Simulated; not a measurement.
The elements of this relaxed trial crystal are hidden behind letters.

```
lattice vectors (Å)
  -2.7871    2.7871    4.3993
   2.7871   -2.7871    4.3993
   2.7871    2.7871   -4.3993
fractional positions
X 0.5000 0.5000 0.0000
Z 0.0000 0.0000 0.5000
Z 0.5000 0.5000 0.5000
Z 0.0000 0.5000 0.0000
Z 0.5000 0.0000 0.0000
```

Computed with an electronic-structure code, DFT PBE, scalar-relativistic, plane waves, PAW. Cutoff 420 eV, Γ-centred 8×8×8 mesh (5-atom cell), Gaussian smearing of 0.10 eV, no spin polarisation.

```
Space group                              : I4/mmm (No. 139)
Conventional cell                        : a = 5.574 Å, c = 8.799 Å
Volume per atom                          : 27.34 Å³
Density                                  : 5.20 g/cm³
Energy over the elements                 : +0.06 eV/atom
Gap on the 8×8×8 mesh of the 5-atom cell : 0 eV (a metal)
```

Energies are uncorrected and count from the elements' standard states at the same level.

Problem. X is a d-block element of period 5 and Z is a p-block element of period 4. Which elements are they?

Solution. X = Cd, Z = Se, so the formula is CdSe4. Density times volume gives a mean mass of 5.20 × 27.34/1.6605 = 85.6 u per atom, and this set has 85.7 u. Among the elements that the hints allow, noble gases aside, only these give it. Cd has 8 Se at 2.95 Å; Se is surrounded by 4 Se at 2.79 Å and 2 Cd at 2.95 Å.

Symmetry constrained the relaxation, so the result can be a saddle point. Another cell of the same search, in P1, lies 128 meV/atom lower, so this cell isn't the stable form at this level.

Timing: 3 of the runs behind this (PBE cell relaxation; inputs of 5 to 10 atoms) needed 19 s to 6.6 min of wall time each, on one thread of AMD EPYC 9R45 (Zen 5). Launch command: `dft run input.yaml --threads 1 --pin off --max-ram 2560MiB --backend cpu --events-out ev --progress --plain --runs-dir out`. The hosts were shared with other jobs. The program was a development build.
